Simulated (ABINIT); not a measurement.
# MoAs2 (Fm-3m) in ABINIT: equation of state

Aim: energy against volume of MoAs2 in PBE, for its equilibrium volume and stiffness.

All numbers are computed with ABINIT 10.8.3 (patched build); they aren't measurements. Logs are shortened: lines on timing, memory, paths and dates and some standing lists are left out, and cuts for length are marked. The log counts tension as positive stress, the text compression.

## (1) The crystal as given

The structure is cubic, space group Fm-3m (No. 225). The conventional cell has a = 6.134 Å, b = 6.134 Å, c = 6.134 Å, α = 90.00°, β = 90.00°, γ = 90.00°. Mo (site symmetry m-3m) has 8 As at 2.66 Å as nearest neighbours. As (site symmetry -43m) is surrounded by 4 Mo at 2.66 Å.

The cell was built by a generator and needn't be a form met in nature.

## (2) Equation of state, PBE

The input, run.abi:

```
# Datasets: one volume each
ndtset 7
getwfk -1
scalecart1 3*0.9795861087
scalecart2 3*0.9864848297
scalecart3 3*0.9932883884
scalecart4 3*1.0000000000
scalecart5 3*1.0066227096
scalecart6 3*1.0131594038
scalecart7 3*1.0196128224

# Pseudopotentials
pp_dirpath "./"
pseudos "Mo.GGA_PBE-JTH.xml, As.GGA_PBE-JTH.xml"

# Structure
acell 3*1.0
rprim
     0.0000000000     5.7962246612     5.7962246612
     5.7962246612     0.0000000000     5.7962246612
     5.7962246612     5.7962246612     0.0000000000
ntypat 2
znucl 42 33
natom 3
typat 1 2 2
xred
     0.0000000000     0.0000000000     0.0000000000
     0.2500000000     0.2500000000     0.2500000000
     0.7500000000     0.7500000000     0.7500000000

# Plane-wave basis
ecut 15.0
pawecutdg 30.0
pawxcdev 0

# k points
kptopt 1
ngkpt 8 8 8
nshiftk 1
shiftk 0.0 0.0 0.0

# Exchange and correlation
ixc 11

# Bands and occupations
nband 27
occopt 3
tsmear 0.05 eV

# SCF cycle
nstep 100
tolvrs 1.0e-9

# Output
iomode 3
prtwf 1
prtden 0
prteig 0
prtebands 0
enunit 1
```

Potentials or basis: JTH PAW PBE v2.0.

Command:

```console
> abinit run.abi > log 2>&1
```

run.abo:

```text
.Version 10.8.3 of ABINIT
 DATASET    1 : space group Fm -3 m (#225); Bravais cF (face-center cubic)
================================================================================
 Values of the parameters that define the memory need for DATASET  1.
     intxc =       0    ionmov =       0      iscf =      17    lmnmax =      18
     lnmax =       6     mgfft =      30  mpssoang =       3    mqgrid =    3001
     natom =       3  nloc_mem =       2    nspden =       1   nspinor =       1
    nsppol =       1      nsym =      48    n1xccc =       1    ntypat =       2
    occopt =       3   xclevel =       2
       mpw =        1036          nfft =       27000          nkpt =          29
 PAW method is used; the additional fine FFT grid is defined by:
   mgfftf=        40    nfftf =     64000
================================================================================
================================================================================
[... 71 lines left out ...]
 DATASET    7 : space group Fm -3 m (#225); Bravais cF (face-center cubic)
================================================================================
 Values of the parameters that define the memory need for DATASET  7.
     intxc =       0    ionmov =       0      iscf =      17    lmnmax =      18
     lnmax =       6     mgfft =      30  mpssoang =       3    mqgrid =    3001
     natom =       3  nloc_mem =       2    nspden =       1   nspinor =       1
    nsppol =       1      nsym =      48    n1xccc =       1    ntypat =       2
    occopt =       3   xclevel =       2
       mpw =        1159          nfft =       27000          nkpt =          29
 PAW method is used; the additional fine FFT grid is defined by:
   mgfftf=        45    nfftf =     91125
================================================================================
================================================================================

--------------------------------------------------------------------------------
------------- Echo of variables that govern the present computation ------------
--------------------------------------------------------------------------------
 -outvars: echo values of preprocessed input variables --------
            acell      1.0000000000E+00  1.0000000000E+00  1.0000000000E+00 Bohr
              amu      9.59400000E+01  7.49215900E+01
             ecut      1.50000000E+01 Hartree
           enunit           1
           getwfk          -1
              ixc          11
           jdtset        1    2    3    4    5    6    7
         kptrlatt        8    0    0      0    8    0      0    0    8
          kptrlen1     6.42381186E+01
          kptrlen2     6.46905146E+01
          kptrlen3     6.51366702E+01
          kptrlen4     6.55767962E+01
          kptrlen5     6.60110923E+01
          kptrlen6     6.64397478E+01
          kptrlen7     6.68629423E+01
            natom           3
            nband          27
           ndtset           7
            ngfft          30      30      30
          ngfftdg1         40      40      40
          ngfftdg2         40      40      40
          ngfftdg3         45      45      45
          ngfftdg4         45      45      45
          ngfftdg5         45      45      45
          ngfftdg6         45      45      45
          ngfftdg7         45      45      45
             nkpt          29
            nstep         100
             nsym          48
           ntypat           2
           occopt           3
        pawecutdg      3.00000000E+01 Hartree
         pawxcdev           0
           prtden           0
        prtebands           0
           prteig           0
            rprim1     0.0000000000E+00  5.6779011610E+00  5.6779011610E+00
                       5.6779011610E+00  0.0000000000E+00  5.6779011610E+00
                       5.6779011610E+00  5.6779011610E+00  0.0000000000E+00
            rprim2     0.0000000000E+00  5.7178876978E+00  5.7178876978E+00
                       5.7178876978E+00  0.0000000000E+00  5.7178876978E+00
                       5.7178876978E+00  5.7178876978E+00  0.0000000000E+00
            rprim3     0.0000000000E+00  5.7573226525E+00  5.7573226525E+00
                       5.7573226525E+00  0.0000000000E+00  5.7573226525E+00
                       5.7573226525E+00  5.7573226525E+00  0.0000000000E+00
            rprim4     0.0000000000E+00  5.7962246612E+00  5.7962246612E+00
                       5.7962246612E+00  0.0000000000E+00  5.7962246612E+00
                       5.7962246612E+00  5.7962246612E+00  0.0000000000E+00
            rprim5     0.0000000000E+00  5.8346113739E+00  5.8346113739E+00
                       5.8346113739E+00  0.0000000000E+00  5.8346113739E+00
                       5.8346113739E+00  5.8346113739E+00  0.0000000000E+00
            rprim6     0.0000000000E+00  5.8724995220E+00  5.8724995220E+00
                       5.8724995220E+00  0.0000000000E+00  5.8724995220E+00
                       5.8724995220E+00  5.8724995220E+00  0.0000000000E+00
            rprim7     0.0000000000E+00  5.9099049861E+00  5.9099049861E+00
                       5.9099049861E+00  0.0000000000E+00  5.9099049861E+00
                       5.9099049861E+00  5.9099049861E+00  0.0000000000E+00
          spgroup         225
           tolvrs      1.00000000E-09
           tsmear      1.83746611E-03 Hartree
            typat      1  2  2
           useylm           1
           xangst1     0.0000000000E+00  0.0000000000E+00  0.0000000000E+00
                       1.5023079491E+00  1.5023079491E+00  1.5023079491E+00
                       4.5069238472E+00  4.5069238472E+00  4.5069238472E+00
           xangst2     0.0000000000E+00  0.0000000000E+00  0.0000000000E+00
                       1.5128879311E+00  1.5128879311E+00  1.5128879311E+00
                       4.5386637932E+00  4.5386637932E+00  4.5386637932E+00
           xangst3     0.0000000000E+00  0.0000000000E+00  0.0000000000E+00
                       1.5233219707E+00  1.5233219707E+00  1.5233219707E+00
                       4.5699659122E+00  4.5699659122E+00  4.5699659122E+00
           xangst4     0.0000000000E+00  0.0000000000E+00  0.0000000000E+00
                       1.5336149990E+00  1.5336149990E+00  1.5336149990E+00
                       4.6008449969E+00  4.6008449969E+00  4.6008449969E+00
           xangst5     0.0000000000E+00  0.0000000000E+00  0.0000000000E+00
                       1.5437716857E+00  1.5437716857E+00  1.5437716857E+00
                       4.6313150572E+00  4.6313150572E+00  4.6313150572E+00
           xangst6     0.0000000000E+00  0.0000000000E+00  0.0000000000E+00
                       1.5537964580E+00  1.5537964580E+00  1.5537964580E+00
[... 10 lines left out ...]
            xcart3     0.0000000000E+00  0.0000000000E+00  0.0000000000E+00
                       2.8786613263E+00  2.8786613263E+00  2.8786613263E+00
                       8.6359839788E+00  8.6359839788E+00  8.6359839788E+00
            xcart4     0.0000000000E+00  0.0000000000E+00  0.0000000000E+00
                       2.8981123306E+00  2.8981123306E+00  2.8981123306E+00
                       8.6943369918E+00  8.6943369918E+00  8.6943369918E+00
            xcart5     0.0000000000E+00  0.0000000000E+00  0.0000000000E+00
                       2.9173056870E+00  2.9173056870E+00  2.9173056870E+00
                       8.7519170609E+00  8.7519170609E+00  8.7519170609E+00
            xcart6     0.0000000000E+00  0.0000000000E+00  0.0000000000E+00
                       2.9362497610E+00  2.9362497610E+00  2.9362497610E+00
                       8.8087492830E+00  8.8087492830E+00  8.8087492830E+00
            xcart7     0.0000000000E+00  0.0000000000E+00  0.0000000000E+00
                       2.9549524930E+00  2.9549524930E+00  2.9549524930E+00
                       8.8648574791E+00  8.8648574791E+00  8.8648574791E+00
             xred      0.0000000000E+00  0.0000000000E+00  0.0000000000E+00
                       2.5000000000E-01  2.5000000000E-01  2.5000000000E-01
                       7.5000000000E-01  7.5000000000E-01  7.5000000000E-01
            znucl       42.00000   33.00000

================================================================================

 chkinp: Checking input parameters for consistency, jdtset=   1.

 chkinp: Checking input parameters for consistency, jdtset=   2.
[... 40 lines left out ...]
 getcut: wavevector=  0.0000  0.0000  0.0000  ngfft=  40  40  40
         ecut(hartree)=     30.000   => boxcut(ratio)=   2.02037

--- Pseudopotential description ------------------------------------------------
- pspini: atom type   1  psp file is ./Mo.GGA_PBE-JTH.xml
 Pseudopotential format is: paw10
 basis_size (lnmax)=  6 (lmn_size= 18), orbitals=   0   0   1   1   2   2
 Spheres core radius: rc_sph= 2.20740211
 Shapefunction is SIN type: shapef(r)=[sin(pi*r/rshp)/(pi*r/rshp)]**2
 Radius for shape functions =  1.91008465
 Compensation charge density is not taken into account in XC energy/potential

- pspini: atom type   2  psp file is ./As.GGA_PBE-JTH.xml
 Pseudopotential format is: paw10
 basis_size (lnmax)=  6 (lmn_size= 18), orbitals=   0   0   1   1   2   2
 Spheres core radius: rc_sph= 2.10391912
 Shapefunction is BESSEL type: shapef(r,l)=aa(1,l)*jl(q(1,l)*r)+aa(2,l)*jl(q(2,l)*r)
 Radius for shape functions =  1.70360438
 Compensation charge density is not taken into account in XC energy/potential

   3.28139599E+03                                ecore*ucvol(ha*bohr**3)
--------------------------------------------------------------------------------

[... 1304 lines left out ...]
-Cartesian components of stress tensor (GPa)         [Pressure= -5.9404E+00 GPa]
- sigma(1 1)=  5.94036906E+00  sigma(3 2)=  0.00000000E+00
- sigma(2 2)=  5.94036906E+00  sigma(3 1)=  0.00000000E+00
- sigma(3 3)=  5.94036906E+00  sigma(2 1)=  0.00000000E+00

== END DATASET(S) ==============================================================
================================================================================

 -outvars: echo values of variables after computation  --------
            acell      1.0000000000E+00  1.0000000000E+00  1.0000000000E+00 Bohr
           etotal1    -2.9655025165E+02
           etotal2    -2.9655203335E+02
           etotal3    -2.9655305503E+02
           etotal4    -2.9655338608E+02
           etotal5    -2.9655310636E+02
           etotal6    -2.9655227596E+02
           etotal7    -2.9655094603E+02
            fcart1    -1.7138796643E-48  6.1749022539E-32  1.7138796643E-48
                      -1.7138796643E-48  6.1749022539E-32  1.7138796643E-48
                       3.4277593285E-48 -1.2349804508E-31 -3.4277593285E-48
            fcart2     4.9053757652E-31 -4.9053757652E-31 -4.9053757652E-31
                       2.6979566709E-30 -4.1695694005E-30  6.1317197066E-30
                      -3.1884942474E-30  4.6601069770E-30 -5.6411821300E-30
            fcart3    -1.9487104985E-30 -2.4358881232E-30  1.9487104985E-30
                       9.7435524927E-31  1.9487104985E-30  1.9487104985E-30
                       9.7435524927E-31  4.8717762464E-31 -3.8974209971E-30
            fcart4    -0.0000000000E+00 -0.0000000000E+00 -0.0000000000E+00
[... 52 lines left out ...]
           xangst3     0.0000000000E+00  0.0000000000E+00  0.0000000000E+00
                       1.5233219707E+00  1.5233219707E+00  1.5233219707E+00
                       4.5699659122E+00  4.5699659122E+00  4.5699659122E+00
           xangst4     0.0000000000E+00  0.0000000000E+00  0.0000000000E+00
                       1.5336149990E+00  1.5336149990E+00  1.5336149990E+00
                       4.6008449969E+00  4.6008449969E+00  4.6008449969E+00
           xangst5     0.0000000000E+00  0.0000000000E+00  0.0000000000E+00
                       1.5437716857E+00  1.5437716857E+00  1.5437716857E+00
                       4.6313150572E+00  4.6313150572E+00  4.6313150572E+00
           xangst6     0.0000000000E+00  0.0000000000E+00  0.0000000000E+00
                       1.5537964580E+00  1.5537964580E+00  1.5537964580E+00
                       4.6613893740E+00  4.6613893740E+00  4.6613893740E+00
           xangst7     0.0000000000E+00  0.0000000000E+00  0.0000000000E+00
                       1.5636935176E+00  1.5636935176E+00  1.5636935176E+00
                       4.6910805527E+00  4.6910805527E+00  4.6910805527E+00
             xred      0.0000000000E+00  0.0000000000E+00  0.0000000000E+00
                       2.5000000000E-01  2.5000000000E-01  2.5000000000E-01
                       7.5000000000E-01  7.5000000000E-01  7.5000000000E-01
 Calculation completed.
```

It took 3.4 min on 1 thread of Arm Neoverse V2, shared host; peak memory 0.16 GiB.

Results:

```
Equilibrium volume                      : 19.25 Å³/atom
Bulk modulus                            : 116 GPa
Pressure derivative of the bulk modulus : 4.4
```

Energy against volume, from the lowest point:
```tsv
volume (Å³/atom)	energy (meV/atom)
18.083	28.43
18.468	12.27
18.853	3.00
19.237	0.00
19.622	2.54
20.007	10.07
20.392	22.13
```

Caveat: pressures at fixed basis lie under the slope of the energies.
